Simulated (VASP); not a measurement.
# C: parallel tempering

C, P6_3/mmc (no. 194), 8 atoms in the cell. PBE, parallel tempering; PAW potentials C (PBE set).

Ensemble: parallel tempering; Temperatures (K): 500, 550, 605, 666; Steps between swap attempts: 5.

## Input

01/INCAR:
```
GGA = PE
PREC = Normal
ENCUT = 400
EDIFF = 1e-05
NELMIN = 4
NELM = 60
ALGO = Fast
LREAL = Auto
LASPH = .TRUE.
ISMEAR = -1
SIGMA = 0.065
ISYM = 0
LWAVE = .FALSE.
LCHARG = .FALSE.
IBRION = 0
NSW = 205
POTIM = 1.0
ISIF = 2
RANDOM_SEED = 449907 0 0
MDALGO = 3
LANGEVIN_GAMMA = 20
IMAGES = 4
LTEMPER = .TRUE.
NTEMPER = 5
TEBEG = 500
TEEND = 500
```

02/INCAR:
```
GGA = PE
PREC = Normal
ENCUT = 400
EDIFF = 1e-05
NELMIN = 4
NELM = 60
ALGO = Fast
LREAL = Auto
LASPH = .TRUE.
ISMEAR = -1
SIGMA = 0.065
ISYM = 0
LWAVE = .FALSE.
LCHARG = .FALSE.
IBRION = 0
NSW = 205
POTIM = 1.0
ISIF = 2
RANDOM_SEED = 449908 0 0
MDALGO = 3
LANGEVIN_GAMMA = 20
IMAGES = 4
LTEMPER = .TRUE.
NTEMPER = 5
TEBEG = 550
TEEND = 550
```

03/INCAR:
```
GGA = PE
PREC = Normal
ENCUT = 400
EDIFF = 1e-05
NELMIN = 4
NELM = 60
ALGO = Fast
LREAL = Auto
LASPH = .TRUE.
ISMEAR = -1
SIGMA = 0.065
ISYM = 0
LWAVE = .FALSE.
LCHARG = .FALSE.
IBRION = 0
NSW = 205
POTIM = 1.0
ISIF = 2
RANDOM_SEED = 449909 0 0
MDALGO = 3
LANGEVIN_GAMMA = 20
IMAGES = 4
LTEMPER = .TRUE.
NTEMPER = 5
TEBEG = 605
TEEND = 605
```

04/INCAR:
```
GGA = PE
PREC = Normal
ENCUT = 400
EDIFF = 1e-05
NELMIN = 4
NELM = 60
ALGO = Fast
LREAL = Auto
LASPH = .TRUE.
ISMEAR = -1
SIGMA = 0.065
ISYM = 0
LWAVE = .FALSE.
LCHARG = .FALSE.
IBRION = 0
NSW = 205
POTIM = 1.0
ISIF = 2
RANDOM_SEED = 449910 0 0
MDALGO = 3
LANGEVIN_GAMMA = 20
IMAGES = 4
LTEMPER = .TRUE.
NTEMPER = 5
TEBEG = 666
TEEND = 666
```

INCAR:
```
GGA = PE ; PREC = Normal
ENCUT = 400 ; EDIFF = 1E-5
NELMIN = 4 ; NELM = 60
ALGO = Fast ; LREAL = Auto
LASPH = T ; ISMEAR = -1
SIGMA = 0.065 ; ISYM = 0
LWAVE = F ; LCHARG = F
IBRION = 0 ; NSW = 205
POTIM = 1.0 ; ISIF = 2
RANDOM_SEED = 449907 0 0 ; MDALGO = 3
LANGEVIN_GAMMA = 20 ; IMAGES = 4
LTEMPER = T ; NTEMPER = 5
TEBEG = 500 ; TEEND = 500
```

KPOINTS:
```
k-points
0
Gamma
  4 3 2
```

01/POSCAR:
```
C
1.0
    2.4610000000      0.0000000000      0.0000000000
    0.0000000000      4.2625770374      0.0000000000
    0.0000000000      0.0000000000      6.7080000000
C
8
Direct
    0.0000000000      0.0000000000      0.2500000000
    0.5000000000      0.5000000000      0.2500000000
    0.0000000000      0.0000000000      0.7500000000
    0.5000000000      0.5000000000      0.7500000000
    0.0000000000      0.3333333334      0.2500000000
    0.5000000000      0.8333333334      0.2500000000
    0.5000000000      0.1666666666      0.7500000000
    0.0000000000      0.6666666666      0.7500000000
```

02/POSCAR:
```
C
1.0
    2.4610000000      0.0000000000      0.0000000000
    0.0000000000      4.2625770374      0.0000000000
    0.0000000000      0.0000000000      6.7080000000
C
8
Direct
    0.0000000000      0.0000000000      0.2500000000
    0.5000000000      0.5000000000      0.2500000000
    0.0000000000      0.0000000000      0.7500000000
    0.5000000000      0.5000000000      0.7500000000
    0.0000000000      0.3333333334      0.2500000000
    0.5000000000      0.8333333334      0.2500000000
    0.5000000000      0.1666666666      0.7500000000
    0.0000000000      0.6666666666      0.7500000000
```

03/POSCAR:
```
C
1.0
    2.4610000000      0.0000000000      0.0000000000
    0.0000000000      4.2625770374      0.0000000000
    0.0000000000      0.0000000000      6.7080000000
C
8
Direct
    0.0000000000      0.0000000000      0.2500000000
    0.5000000000      0.5000000000      0.2500000000
    0.0000000000      0.0000000000      0.7500000000
    0.5000000000      0.5000000000      0.7500000000
    0.0000000000      0.3333333334      0.2500000000
    0.5000000000      0.8333333334      0.2500000000
    0.5000000000      0.1666666666      0.7500000000
    0.0000000000      0.6666666666      0.7500000000
```

04/POSCAR:
```
C
1.0
    2.4610000000      0.0000000000      0.0000000000
    0.0000000000      4.2625770374      0.0000000000
    0.0000000000      0.0000000000      6.7080000000
C
8
Direct
    0.0000000000      0.0000000000      0.2500000000
    0.5000000000      0.5000000000      0.2500000000
    0.0000000000      0.0000000000      0.7500000000
    0.5000000000      0.5000000000      0.7500000000
    0.0000000000      0.3333333334      0.2500000000
    0.5000000000      0.8333333334      0.2500000000
    0.5000000000      0.1666666666      0.7500000000
    0.0000000000      0.6666666666      0.7500000000
```

Commands:
```
cat potpaw_PBE.64/C/POTCAR > POTCAR
mpirun -np 4 vasp_std > vasp.out
```

## Result

Mean potential energy by target temperature, over all images (they swap their temperatures):

| Target temperature (K) | Mean potential energy (eV/atom) |
|---|---|
| 500 | -9.1701 |
| 550 | -9.1679 |
| 605 | -9.1575 |
| 666 | -9.1539 |

01/OSZICAR:
```
N       E                     dE             d eps       ncg     rms          rms(c)
DAV:   1     0.107823435041E+03    0.10782E+03   -0.14391E+04   588   0.115E+03
DAV:   2    -0.699338473243E+02   -0.17776E+03   -0.16864E+03   779   0.264E+02
DAV:   3    -0.783435014217E+02   -0.84097E+01   -0.83006E+01   703   0.593E+01
DAV:   4    -0.784888478556E+02   -0.14535E+00   -0.14519E+00   724   0.853E+00
DAV:   5    -0.784932490708E+02   -0.44012E-02   -0.44003E-02   745   0.139E+00    0.128E+01
RMM:   6    -0.748464126588E+02    0.36468E+01   -0.33928E+00   588   0.104E+01    0.750E+00
RMM:   7    -0.737057690464E+02    0.11406E+01   -0.61170E+00   596   0.145E+01    0.197E+00
RMM:   8    -0.737778454689E+02   -0.72076E-01   -0.63665E-01   588   0.468E+00    0.130E+00
RMM:   9    -0.737264698795E+02    0.51376E-01   -0.14512E-01   588   0.246E+00    0.167E-01
RMM:  10    -0.737292518131E+02   -0.27819E-02   -0.26024E-02   595   0.117E+00    0.148E-01
RMM:  11    -0.737304137869E+02   -0.11620E-02   -0.16586E-02   588   0.831E-01    0.278E-01
RMM:  12    -0.737306401956E+02   -0.22641E-03   -0.30971E-03   599   0.410E-01    0.263E-01
[... left out ...]
    204 T=   750. E= -.72699088E+02 F= -.73474999E+02 E0= -.73474999E+02  EK= 0.77591E+00 SP= 0.00E+00 SK= 0.00E+00
[... last step whole ...]
       N       E                     dE             d eps       ncg     rms          rms(c)
DAV:   1    -0.735269105541E+02   -0.51916E-01   -0.18539E-01   678   0.407E+00    0.104E-01
RMM:   2    -0.735281949813E+02   -0.12844E-02   -0.13624E-02   588   0.927E-01    0.566E-02
RMM:   3    -0.735283052419E+02   -0.11026E-03   -0.13311E-03   597   0.315E-01    0.378E-02
RMM:   4    -0.735283156882E+02   -0.10446E-04   -0.30064E-04   592   0.132E-01    0.153E-02
RMM:   5    -0.735283204365E+02   -0.47484E-05   -0.56254E-05   503   0.561E-02
    205 T=   714. E= -.72790262E+02 F= -.73528320E+02 E0= -.73528320E+02  EK= 0.73806E+00 SP= 0.00E+00 SK= 0.00E+00
```

Limits: 205 fs of 8 atoms are too short for converged averages; the cell is only 2.5 Å across, so each atom moves in step with near copies of itself.

VASP 6.6.1 took 843 s on 4 cores (Intel Xeon Platinum 8259CL @ 2.50GHz (Skylake/Cascade Lake)), a shared host.
